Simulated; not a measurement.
An input:

```yaml
crystal:
  lattice:
    - [2.7505001182, 0.0, 0.0]
    - [-1.3752500591, 2.3820029755, 0.0]
    - [0.0, 0.0, 8.9831333861]
  atoms:
    - { symbol: Pd, position: [0.0, 0.0, 0.0], spin: 0.5 }
    - { symbol: Pd, position: [0.0, 0.0, 0.5], spin: 0.5 }
    - { symbol: Pd, position: [0.3333333333, 0.6666666667, 0.25], spin: -0.5 }
    - { symbol: Pd, position: [0.6666666667, 0.3333333333, 0.75], spin: -0.5 }
hamiltonian:
  xc: blyp
  pseudopotentials:
    kind: paw
    paw:
      Pd: "pseudopotentials/Pd.paw"
basis:
  ecutwfc: 420
  fft_grid_basis: typed
kpoints:
  mp_grid: { grid: [13, 13, 4], shift: [0, 0, 0] }
magnetization:
  spin_polarized: true
scf:
  occupations: { method: fermi_dirac, width: 0.05 }
relax:
  max_steps: 60
  f_tol: 0.01
  cell: {}
```

and its output:

```
Engine: dft, aarch64-unknown-linux-gnu
Pseudopotentials: kind: paw
Pseudopotential: Pd, paw, valence charge 18, recommended cutoff 420 eV (normal) 
Functional definition: BLYP
  parameter beta = 0.0042
  parameter a = 0.04918
  parameter b = 0.132
  parameter c = 0.2533
  parameter d = 0.349
  exchange = b88_x(beta = beta)
  correlation = lyp_c(a = a, b = b, c = c, d = d)
Crystal: 4 atoms, lattice volume = 58.855 Å³
Basis set: ecut = 420 eV, 1153 PW (Γ), exchange–correlation on 40×40×128 points (8 copies of the dense FFT grid, shifted against one another)
Bands: 45, of which v1, the nominal top of the filled ones, is band 36 counted from 1 (35 counted from 0)
Symmetry: 24 space group operations
Space group: P63/mmc (ITA 194), of the structure as read, at distance tolerance 3.9e-5 Å
Magnetic group: BNS 194.263 (UNI 1493), of the structure as read, at distance tolerance 3.9e-5 Å
k-points: 63 of 676
Non-local potential: Pd, projectors of the file, l = 0: 2, l = 1: 2, l = 2: 2, l = 3: 1
PAW form: soft (Blöchl's): semilocal exchange-correlation on the pseudo side does not see the compensation charge
PAW frozen core: Pd, regenerated for the run's functional, and the local potential with it (the file was generated under x = pbe(κ = 0.804, μ = 0.2195149727645171), c = pbe(β = 0.06672455060314922))
PAW one-centre angular grid: Pd, 590 points (default); XC on 64 Gauss nodes
Initial density: superposition of atomic densities (chi_scale 0.1, normalization cell)
Starting moments: Σ|m| = 2 μB on 4 of 4 sites
Starting magnetic order: compensated ferrimagnet; no operation exchanges its spin sublattices
Initial wavefunctions: pseudopotential atomic-orbital guess
Functional: x = b88, c = lyp
SCF iter   1: F=—  HF=-27953.204721 eV  |F-HF|=—  |Δ(HF+E_count)|=         —  Δρ=7.60e-2 (↑7.51e-2 ↓7.60e-2)  dr2=1.19e1  dr2_m=2.90e-1  M=0.015 μB ∫|m|=0.736 μB  β_m=0.30  ethr=3.10e-3  ⟨swp⟩=6.3  Hψ=21293  notcnv=0  defer=15
spin=Collinear: Kerker preconditioning applied to the charge; magnetization (m = ρ↑ − ρ↓) channel mixes plain (no charge-response kernel on spin).
...
SCF iter   5: F=—  HF=-27950.353223 eV  |F-HF|=—  |Δ(HF+E_count)|=   1.07e-7  Δρ=3.39e-7 (↑3.39e-7 ↓1.46e-7)  dr2=4.14e-11  dr2_m=2.93e-11  M=0.000 μB ∫|m|=0.000 μB  β_m=0.70  ethr=1.00e-12  ⟨swp⟩=3.0  Hψ=15424  notcnv=0
SCF iter   6: F=-27950.353223 eV  HF=-27950.353223 eV  |F-HF|=1.09e-11  |Δ(HF+E_count)|=  1.46e-11  Δρ=2.42e-7 (↑2.25e-7 ↓2.42e-7)  dr2=1.79e-12  dr2_m=3.24e-11  M=0.000 μB ∫|m|=0.000 μB  ethr=1.00e-12  ⟨swp⟩=3.0  Hψ=15423  notcnv=0
the starting moments were not kept: the SCF closed with an absolute magnetisation of 2.8e-4 μB, where they sum to 2 μB in size (4 sites). That is at most 0.1 of that sum.
SCF 9 converged in 6 iterations: F = -27950.353223 eV  dr2 = 1.79e-12
relax step   9: F+E_penalty+E_count = -27950.35322280 eV  Δ(F+E_penalty+E_count) = -1.082e-5 eV  max|allowed force component| = 4.048e-18 eV/Å  Δτ_max = 0.0000 Å  P = +0.002 GPa  Ω = 65.489 Å³  stress off target by 3.02e-3 GPa  SCF on the basis re-selected at this cell (its energy is not comparable with the rows above)  (6 SCF iters)
basis re-selected at this cell: Δ(F+E_penalty+E_count) = -1.082e-5 eV, ΔP = -0.000 GPa vs the last step (what re-selecting the basis moved, of the pressure what is left beyond the Pulay correction that the steps carried, after the strain that the cell walked since its last selection, with what the two solves' SCF thresholds leave and, on support functions, any second-order correction that the steps lacked; it is no measure of the basis error at this ecutwfc). This SCF's stress stands 3.02e-3 GPa from its target on what of the cell is left free (relax.cell.stress_tol is 5.00e-2 GPa) and its largest allowed force component is 4.05e-18 eV/Å (relax.f_tol is 1.00e-2 eV/Å): within both
SCF converged after 6 iterations
Magnetization: 0.0003 μB (36.0001 up, 35.9999 down)
Absolute magnetization: 0.0003 μB (∫|ρ↑−ρ↓|, with the PAW one-centre terms)
Spin contamination: 0.0000 ħ² per cell (⟨S²⟩ above its minimum at these occupations)
Per-site moments (μB) at R_I (Å): [(7.104682970413261e-5, 1.1692949399764774), (7.104682970411091e-5, 1.1692949399764774), (6.635101024755124e-5, 1.1692949399764774), (6.635101024761199e-5, 1.1692949399764774)]
Free energy (F): -27950.353223 eV
Harris-Foulkes:  -27950.353223 eV  (|F-HF|=1.09e-11)
Internal energy: -27950.271256 eV  (E = F + TS)
E sigma→0 (E₀):  -27950.312239 eV
Entropy (-TS):   -0.081967 eV (-20.492 meV/atom)
Fermi energy:    17.664155 eV
--- Per-component energies (eV) ---
  E_band       = -673.120814
  E_kinetic    = 2052.632699
  E_local      = -7589.185229  (includes V_loc(G=0)·N_el)
  E_nonlocal   = 864.535423
  E_hartree    = 3068.262718
  E_xc         = -661.445070
  E_vxc        = -828.174830  (∫ρ·V_xc dr)
  E_paw        = -15072.395690  (= ΣΔE_a)
  E_vpaw       = -1309.455028  (= ΣTr[D̂ρ^β])
  E_aug_tail   = 0.000676  (compensation charges beyond the density's cutoff)
  E_ewald      = -10613.024093
  E_core_change = 0.347311  (= ΣΔE_core)
  E_smearing   = -0.081967  (= −TS)
  E_closure    = -0.000000  (closes the sum)
  Σ components = -27950.353223   (vs F -27950.353223, Δ=0.00e0)
--- Forces (eV/Å), atoms counted from 1 ---
  atom   1  Pd     0.00000000     0.00000000     0.00000000
  atom   2  Pd     0.00000000    -0.00000000    -0.00000000
  atom   3  Pd    -0.00000000     0.00000000     0.00000000
  atom   4  Pd     0.00000000     0.00000000     0.00000000
  max |Σ_I F_I| component: 2.31e-18 eV/Å
--- Stress (GPa, compression-positive) ---
        0.000865       0.000000       0.000000
        0.000000       0.000865       0.000000
        0.000000       0.000000       0.003024
  P = ⅓ Tr σ = 0.0016 GPa (0.016 kbar)
--- Relaxed structure (7 steps of the walk, 7 accepted, 2 SCFs on fresh bases) ---
  F+E_penalty+E_count = -27950.35322280 eV   max|allowed force component| = 4.048e-18 eV/Å   (the final SCF, on the basis selected at the relaxed cell)
  cell:  # Å, volume = 65.4894 Å³
    - [2.8346543999429756, -2.8371587976588673e-36, 0.0]
    - [-1.4173271999714878, 2.454882721299951, 0.0]
    - [0.0, 0.0, 9.411097319822323]
  atoms:
    - { symbol: Pd, position: [8.234448794890285e-34, 2.7309071700640647e-34, -1.5789923059441886e-36] }
    - { symbol: Pd, position: [1.074436358825736e-33, 2.6887960340569085e-34, 0.49999999999999994] }
    - { symbol: Pd, position: [0.3333333333333333, 0.6666666666666666, 0.24999999999999997] }
    - { symbol: Pd, position: [0.6666666666666665, 0.3333333333333333, 0.7499999999999999] }
```

Timing: the BLYP relaxation behind this (4 atoms in its input) took 89 s on 2 threads of Arm Neoverse V2. The host was shared with other jobs. The program was a development build.
